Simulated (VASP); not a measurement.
# AlCo: response to an epitaxial strain

AlCo, Pm-3m (no. 221), 2 atoms in the cell. PBE, relaxations at fixed in-plane lattice; PAW potentials Co, Al (PBE set).

## Input

INCAR.step1:
```
PREC = Accurate
ENCUT = 500
EDIFF = 1E-8
ISMEAR = 1
SIGMA = 0.2
LREAL = False
LASPH = True
NELM = 100
ALGO = Normal
LWAVE = False
LCHARG = False
ISPIN = 2
MAGMOM = 2 0
LMAXMIX = 4
IBRION = 2
NSW = 60
ISIF = 3
EDIFFG = -0.002
POTIM = 0.5
KPAR = 4
```

INCAR.step2, as INCAR.step1 but for:
```
- EDIFFG = -0.002
+ EDIFFG = -5E-4
+ LATTICE_CONSTRAINTS = .FALSE. .FALSE. .TRUE.
```

KPOINTS:
```
Automatic mesh
0
Gamma
  14 14 14
  0 0 0
```

POSCAR.step1:
```
AlCo
1.0
    2.8194032100      0.0000000000      0.0000000000
    0.0000000000      2.8194032100      0.0000000000
    0.0000000000      0.0000000000      2.8194032100
Co Al
1 1
Direct
    0.5000000000      0.5000000000      0.5000000000
    0.0000000000      0.0000000000      0.0000000000
```

POSCAR.step2:
```
AlCo
1.0
    2.8512929993      0.0000000000      0.0000000000
    0.0000000000      2.8512929993      0.0000000000
    0.0000000000      0.0000000000      2.8512929993
Co Al
1 1
Direct
    0.5000000000      0.5000000000      0.5000000000
    0.0000000000      0.0000000000      0.0000000000
```

POSCAR.step4:
```
AlCo
1.0
    2.8227800693      0.0000000000      0.0000000000
    0.0000000000      2.8227800693      0.0000000000
    0.0000000000      0.0000000000      2.8512929993
Co Al
1 1
Direct
    0.5000000000      0.5000000000      0.5000000000
    0.0000000000      0.0000000000      0.0000000000
```

POSCAR.step6:
```
AlCo
1.0
    2.8370365343      0.0000000000      0.0000000000
    0.0000000000      2.8370365343      0.0000000000
    0.0000000000      0.0000000000      2.8512929993
Co Al
1 1
Direct
    0.5000000000      0.5000000000      0.5000000000
    0.0000000000      0.0000000000      0.0000000000
```

POSCAR.step8:
```
AlCo
1.0
    2.8655494643      0.0000000000      0.0000000000
    0.0000000000      2.8655494643      0.0000000000
    0.0000000000      0.0000000000      2.8512929993
Co Al
1 1
Direct
    0.5000000000      0.5000000000      0.5000000000
    0.0000000000      0.0000000000      0.0000000000
```

POSCAR.step10:
```
AlCo
1.0
    2.8798059293      0.0000000000      0.0000000000
    0.0000000000      2.8798059293      0.0000000000
    0.0000000000      0.0000000000      2.8512929993
Co Al
1 1
Direct
    0.5000000000      0.5000000000      0.5000000000
    0.0000000000      0.0000000000      0.0000000000
```

Commands (each step's output is kept before the next begins):
```
cat potpaw_PBE.64/Co/POTCAR potpaw_PBE.64/Al/POTCAR > POTCAR
cp INCAR.step1 INCAR
cp POSCAR.step1 POSCAR
mpirun -np 4 vasp_std > vasp.out
# POSCAR: the relaxed cell with a and b scaled by 1
cp INCAR.step2 INCAR
cp POSCAR.step2 POSCAR
mpirun -np 4 vasp_std > vasp.out
cp CONTCAR POSCAR
mpirun -np 4 vasp_std > vasp.out
# POSCAR: the relaxed cell with a and b scaled by 0.99
cp POSCAR.step4 POSCAR
mpirun -np 4 vasp_std > vasp.out
cp CONTCAR POSCAR
mpirun -np 4 vasp_std > vasp.out
# POSCAR: the relaxed cell with a and b scaled by 0.995
cp POSCAR.step6 POSCAR
mpirun -np 4 vasp_std > vasp.out
cp CONTCAR POSCAR
mpirun -np 4 vasp_std > vasp.out
# POSCAR: the relaxed cell with a and b scaled by 1.005
cp POSCAR.step8 POSCAR
mpirun -np 4 vasp_std > vasp.out
cp CONTCAR POSCAR
mpirun -np 4 vasp_std > vasp.out
# POSCAR: the relaxed cell with a and b scaled by 1.01
cp POSCAR.step10 POSCAR
mpirun -np 4 vasp_std > vasp.out
cp CONTCAR POSCAR
mpirun -np 4 vasp_std > vasp.out
```

## Result

- d ln c / d ln a, c relaxed at each in-plane lattice: -0.91
- Biaxial modulus (GPa): 291

Cells held at set in-plane strains, c relaxed:

| In-plane strain (%) | c (Å) | In-plane stress (GPa, compression positive) | Energy (meV/atom) |
|---|---|---|---|
| -1.0 | 2.8807 | 2.79 | 2.1 |
| -0.5 | 2.8654 | 1.41 | 0.5 |
| 0.0 | 2.8513 | -0.00 | 0.0 |
| 0.5 | 2.8391 | -1.49 | 0.6 |
| 1.0 | 2.8285 | -3.04 | 2.3 |

VASP 6.6.1 took 375 s on 4 cores (Intel Xeon 6975P-C (Granite Rapids)), a shared host.
